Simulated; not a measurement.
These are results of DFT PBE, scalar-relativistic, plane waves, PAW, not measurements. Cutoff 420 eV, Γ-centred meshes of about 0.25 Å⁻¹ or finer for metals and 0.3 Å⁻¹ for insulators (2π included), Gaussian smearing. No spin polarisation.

Temperature and zero-point effects are left out.

Two relaxed structures of GeAs₄:

A.

```
CELL_PARAMETERS angstrom
3.83226 0.00000 0.00000
-1.91613 3.31883 0.00000
0.00000 0.00000 18.31558
ATOMIC_POSITIONS crystal
Ge 0.00000 0.00000 0.06807
Ge 0.00000 0.00000 0.93193
As 0.66667 0.33333 0.87037
As 0.33333 0.66667 0.12963
As 0.66667 0.33333 0.27021
As 0.00000 0.00000 0.34052
As 0.33333 0.66667 0.46505
As 0.66667 0.33333 0.53495
As 0.33333 0.66667 0.72979
As 0.00000 0.00000 0.65948
```

B.

```
CELL_PARAMETERS angstrom
1.92110 1.10915 7.89814
-1.92110 1.10915 7.89814
0.00000 -2.21829 7.89814
ATOMIC_POSITIONS crystal
Ge 0.00000 0.00000 0.00000
As 0.60148 0.60148 0.60148
As 0.19935 0.19935 0.19935
As 0.39852 0.39852 0.39852
As 0.80065 0.80065 0.80065
```

Question: Which form is favoured at zero pressure, and by what margin per atom?

Answer: A is lower, by 120 meV/atom. A has space group P-3m1 (No. 164), 23.3 Å³/atom and no gap on its mesh; B has space group R-3m (No. 166), 20.2 Å³/atom and no gap. Counting As atoms around Ge (those within 1.25 times the shortest such distance or 1.15 times the sum of covalent radii, 1.27 where that leaves under three), A has Ge 3 and B has Ge 6. A holds Ge–Ge pairs (shortest 2.49 Å) and As–As nets (shortest 2.56 Å); in B the shortest Ge–Ge distance is 3.84 Å and the shortest As–As distance is 2.71 Å, near bonding range too. In A, around Ge lie 3 As at 2.48 Å and 1 Ge at 2.49 Å; around As on its first site lie 3 Ge at 2.48 Å; around As on its second site lie 3 As at 2.56 Å; 2 more sites not described. In B, Ge has 6 As at 2.70 Å; around As on its first site lie 3 Ge at 2.70 Å and 3 As at 2.75 Å; As on its second site is surrounded by 6 As at 2.71–2.75 Å. Both come from trial cells of a structure search.

Weakly bound directions are ill-defined at this level, which has no dispersion term (P-3m1), and this can change margins and order among such cells. With atoms moved at random, A came back. B had no clear such test and can be a saddle point.

Wall-clock times, where recorded: PBE cell relaxation (2 runs, 5 to 10 atoms), 2.5 to 4.4 min each on one thread; PBE phonon run, 26 min on 3 threads. They ran on Intel Xeon Platinum 8488C (Sapphire Rapids). Launch command of the longest: `dft run input.yaml --threads 3 --pin off --max-ram 7680MiB --backend cpu --events-out ev --progress --plain --runs-dir out`. The times give a sense of scale, and aren't a controlled comparison. The hosts were shared, and the program was a development build.
